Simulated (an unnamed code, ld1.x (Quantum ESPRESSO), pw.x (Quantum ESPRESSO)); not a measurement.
From atom to crystal: PAW potential for N (Z = 7)

ld1.x (Quantum ESPRESSO) 7.5 input, shortened:

```
&input
   title='N', zed=7., rel=1, dft='PBESOL', iswitch=3,
   config='[He] 2s2 2p3 3d-2'
 /
 &inputp
   pseudotype=3, lpaw=.true., tm=.true., lloc=-1, rcloc=0.80,
   nlcc=.true., new_core_ps=.true., rcore=0.95,
   which_augfun='BG', rmatch_augfun=0.70
 /
6
2S  1  0   2.00   0.00  0.75  0.90  0.0
2S  1  0   0.00  -0.25  0.75  0.90  0.0
2P  2  1   3.00   0.00  1.70  2.20  0.0
2P  2  1   0.00   0.40  1.70  2.20  0.0
3D  3  2  -2.00   0.20  1.70  2.00  0.0
3D  3  2  -2.00   1.10  1.70  2.00  0.0
 &test
   configts(1)='2s2 2p3'
 /
```

Crystal test: fcc N in pw.x 7.5, no spin, 18³ k-points, Fermi–Dirac smearing 0.01 Ry, cutoffs 60/480 Ry. The lattice is a test structure that the element need not adopt, and mesh and smearing are coarse. Spin polarisation is left out.

pw.x input:

```
&control
  calculation='scf', prefix='x', pseudo_dir='./', outdir='./tmp', tstress=.true., disk_io='none'
/
&system
  ibrav=0, nat=1, ntyp=1, ecutwfc=60, ecutrho=480, nbnd=9,
  occupations='smearing', smearing='fd', degauss=0.01
/
&electrons
  conv_thr=1e-09, mixing_beta=0.4, electron_maxstep=70
/
ATOMIC_SPECIES
N 1.0 N.UPF
CELL_PARAMETERS angstrom
  0.00000000 1.53368245 1.53368245
  1.53368245 0.00000000 1.53368245
  1.53368245 1.53368245 0.00000000
ATOMIC_POSITIONS crystal
N 0.0000 0.0000 0.0000
K_POINTS automatic
18 18 18 0 0 0
```

```bash
pw.x < N.scf.in > N.scf.out
```

Question: How does the run end?

Answer: Failed (cdiaghg: S matrix not positive definite). The atomic test gives a lowest overlap eigenvalue of -1.00 in the d channel. The largest radius (2.20 bohr) exceeds half the bond length (2.05 bohr), so the spheres overlap, which is one possible source of error among others. The ghost test of this file was not conclusive. Its overlap operator is not positive definite. Atomic configuration tests: test run stopped at test 1 of 7 (negative rho). The logarithmic derivative shows an extra or strongly shifted pseudo pole above the reference energy (p near 0.82 Ry). The log shows:

```
Message from routine setup:
     using ibrav=0 with symmetry is DISCOURAGED, use correct ibrav instead
     lattice parameter (alat)  =       4.0987  a.u.
     unit-cell volume          =      48.6892 (a.u.)^3
     number of electrons       =         5.00
     number of Kohn-Sham states=            9
     kinetic-energy cutoff     =      60.0000  Ry
     charge density cutoff     =     480.0000  Ry
     scf convergence threshold =      1.0E-09
     Exchange-correlation= SLA  PW   PSX  PSC
     number of k points=   195  Fermi-Dirac smearing, width (Ry)=  0.0100
     negative rho (up, down):  2.535E-01 0.000E+00
     iteration #  1     ecut=    60.00 Ry     beta= 0.40
     Error in routine cdiaghg (32):
     S matrix not positive definite
```
